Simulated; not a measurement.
Stackings of close-packed layers of Pd (one atom a layer), each relaxed to a stress under 0.05 GPa; h and k mark layers whose two neighbours have the same or different letters; energies count from the stacking AB (P6_3/mmc).

All numbers below come from an electronic-structure code, DFT PBE, scalar-relativistic, plane waves, PAW.

Cutoff 420 eV, Gaussian smearing of 0.10 eV, energies at zero smearing, symmetry of each start kept, no spin polarisation.

| start | atoms | k mesh | excess energy (meV/atom) | excess energy on a denser mesh (meV/atom) | spacing of like layers (Å) | a (Å) | denser mesh |
| --- | --- | --- | --- | --- | --- | --- | --- |
| ABC (kkk) | 3 | 18×18×7 | -33.7 | -32.8 | 2.277 | 2.787 | 30×30×14 |
| ABAC (khkh) | 4 | 18×18×5 | -18.8 | -17.8 | 2.295 | 2.780 | 30×30×10 |
| ABCACB (hkkhkk) | 6 | 18×18×4 | -24.7 | -23.6 | 2.289 | 2.782 | 30×30×8 |
| ABABCBCAC (khhkhhkhh) | 9 | 18×18×3 | -13.3 | - | 2.301 | 2.777 | - |
| ABABACBC (khhhkkhk) | 8 | 18×18×3 | -18.5 | -17.5 | 2.295 | 2.779 | 30×30×6 |
| ABCBCBCABC (kkhhhhkkkk) | 10 | 18×18×2 | -21.0 | - | 2.293 | 2.780 | - |

Zero in every row: gap on the mesh (eV).

Small energy differences in metals hang on the k mesh (about 10 mJ/m² or 1 to 2 meV/atom on the mesh of the relaxation).

Cost: 6 runs of about 16 core-minutes in all, on Intel Xeon Platinum 8488C (Sapphire Rapids) (shared hosts).